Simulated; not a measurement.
Computed with DFT PBE, scalar-relativistic, plane waves, PAW. Settings: cutoff 420 eV, Γ-centred meshes spaced at most about 0.3 Å⁻¹, and about 0.25 Å⁻¹ or finer for metals (2π included), Gaussian smearing. No spin polarisation.

Each guess is relaxed in cell and atoms at zero pressure, on a coarse mesh first where it starts far from rest and then on a converged one. The steps can't lower the symmetry of the start, but it can rise. Energies are static (0 K, no zero-point motion).

Two unrelaxed guesses for GeN:

A.

```cif
data_structure
_symmetry_space_group_name_H-M 'Imm2'
_symmetry_Int_Tables_number 44
_cell_length_a 2.9675
_cell_length_b 5.7570
_cell_length_c 4.8928
_cell_angle_alpha 90.000
_cell_angle_beta 90.000
_cell_angle_gamma 90.000
_cell_volume 83.59
loop_
_atom_site_label
_atom_site_type_symbol
_atom_site_symmetry_multiplicity
_atom_site_Wyckoff_symbol
_atom_site_fract_x
_atom_site_fract_y
_atom_site_fract_z
_atom_site_occupancy
Ge1 Ge 4 d 0.50000 0.15324 0.10571 1
N1 N 4 d 0.50000 0.24862 0.76301 1
```

B.

```cif
data_structure
_symmetry_space_group_name_H-M 'C222_1'
_symmetry_Int_Tables_number 20
_cell_length_a 4.0691
_cell_length_b 6.9903
_cell_length_c 5.4545
_cell_angle_alpha 90.000
_cell_angle_beta 90.000
_cell_angle_gamma 90.000
_cell_volume 155.15
loop_
_atom_site_label
_atom_site_type_symbol
_atom_site_symmetry_multiplicity
_atom_site_Wyckoff_symbol
_atom_site_fract_x
_atom_site_fract_y
_atom_site_fract_z
_atom_site_occupancy
Ge1 Ge 4 b 0.50000 0.87409 0.75000 1
Ge2 Ge 4 a 0.34486 0.00000 0.50000 1
N1 N 8 c 0.67358 0.23207 0.84034 1
```

**Question.** Which guess leads to the lower structure, and by how much?

**Answer.** A ends lower, by 0.54 eV/atom. A: Imm2 at 10.4 Å³/atom → Imm2 at 15.2 Å³/atom; B: C222_1 at 9.7 Å³/atom → Cmcm at 14.5 Å³/atom. Counting N atoms around Ge (those within 1.25 times the shortest such distance or 1.15 times the sum of covalent radii; the shortest distance is added where it is long for a bond; a slash parts the counts of unlike sites), the end of A has Ge 3 and the end of B has Ge 2/4 from 2.7 Å. The end of A holds Ge–Ge pairs (shortest 2.52 Å); the end of B holds N–N pairs (shortest 1.21 Å). End of A. Conventional cell: a = 3.095 Å, b = 7.658 Å, c = 5.141 Å. Ge is surrounded by 3 N at 1.87–1.88 Å and 1 Ge at 2.52 Å; around N lie 3 Ge at 1.87–1.88 Å. End of B. Conventional cell: a = 3.724 Å, b = 9.290 Å, c = 6.720 Å. Around Ge on a site of symmetry m2m lie 2 N at 2.10 Å and 4 Ge at 2.82 Å; Ge on a site of symmetry 2/m is surrounded by 4 N at 2.68 Å and 4 Ge at 2.82 Å; around N lie 1 N at 1.21 Å, 1 Ge at 2.10 Å, 1 N at 2.52 Å and 2 Ge at 2.68 Å.

Cells without such a test can be saddle points. Shaken at random and relaxed again, the end of A came back. Neither end is the lowest form computed: that has space group Pnnm (No. 58) and lies 8 meV/atom below the better end. Even the lowest of the cells shown lies +0.08 eV/atom against the elements. No dispersion correction is applied, so the spacing and binding between layers, chains or molecules are poorly described (Cmcm), and this can change margins and order among such cells. Some structure types and database cells were kept out of the candidates from the start, so a known form may be missing.
